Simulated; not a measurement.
Gd and Y sharing the Gd sites of GdSe

Level of theory: PBE, collinear spin where a start has a moment, scalar-relativistic; plane waves to 420 eV (PAW set soft_2), k-mesh 4×4×4.

End member GdSe, relaxed:

```
Gd Se
1.0
    -5.85514   -5.85514    0.00000
     0.00000   -5.85514    5.85514
    -5.85514    0.00000    5.85514
Gd Se
8 8
Direct
  0.75000 0.25000 0.25000
  0.25000 0.25000 0.25000
  0.75000 0.75000 0.25000
  0.25000 0.75000 0.25000
  0.75000 0.25000 0.75000
  0.25000 0.25000 0.75000
  0.75000 0.75000 0.75000
  0.25000 0.75000 0.75000
  0.00000 0.00000 0.50000
  0.50000 0.00000 0.50000
  0.00000 0.50000 0.50000
  0.50000 0.50000 0.50000
  0.00000 0.00000 0.00000
  0.50000 0.00000 0.00000
  0.00000 0.50000 0.00000
  0.50000 0.50000 0.00000
```

The end members, relaxed in this structure: Gd: 25.09 Å³ an atom; Y: 24.01 Å³ an atom. The 8 Gd sites of a small cell are then shared in one or more ways, and cell and atoms relax.

Task: Do the two mix?

Result: 

| sites taken | mixing energy (meV a mixed site) | volume (Å³ an atom) | volume over the mean of the ends (%) | moment (μB) |
| --- | --- | --- | --- | --- |
| 3 Gd, 5 Y | -14 | 24.39 | -0.1 | 20.1 |
| 1 Gd, 7 Y | -8.7 | 24.20 | 0.2 | 6.9 |

Mixing costs or gains less than 20 meV a site, which is within the noise of k mesh and relaxation, so the sign isn't settled. Ideal mixing entropy is worth up to 18 meV a site at 300 K and 60 meV at 1000 K, so the crystal should mix when hot.

One relaxed mixed cell (Gd3Y5Se8):

```
mixed
1.0
    -5.7987   -5.7988   -0.0095
     0.0070   -5.7964    5.7956
    -5.7956    0.0064    5.7949
Gd Y Se
3 5 8
Direct
  0.7498 0.2493 0.2509
  0.2499 0.7498 0.2504
  0.2501 0.2498 0.7503
  0.2501 0.2494 0.2505
  0.7496 0.7501 0.2503
  0.7498 0.2494 0.7504
  0.7497 0.7506 0.7502
  0.2498 0.7500 0.7501
  0.0001 0.9999 0.5026
  0.4997 0.9971 0.5006
  0.9971 0.4999 0.5005
  0.5014 0.5011 0.5017
  0.9986 0.9984 0.9990
  0.5022 0.9999 0.0005
  0.9998 0.5022 0.0006
  0.5000 0.4998 0.9978
```

Caveats: Gd without a U keeps its half-filled shell, but its 4f levels lie too near the Fermi level; open f or d shells may hold a state above the lowest; a small cell repeats its arrangement periodically, so this isn't a truly random crystal; the end members kept the symmetry of the structure while the mixed cells were free to distort, which can lower these; an end member made by putting another element on the site need not exist, and other phases weren't compared.

Wall-clock times, where recorded: PBE single point (2 runs, 16 atoms), 4.1 to 22 s each; PBE cell relaxation (4 runs, 2 to 16 atoms), 2.4 s to 16 min each. They ran on 8 threads of Intel Xeon Platinum 8375C (Ice Lake). Launch command: `dft run input.yaml --threads 8 --pin off --max-ram 14336MiB --backend cpu --events-out ev --progress --plain --runs-dir out`. This isn't a like-for-like benchmark. The hosts were shared, so the times are rough. The program was a development build.
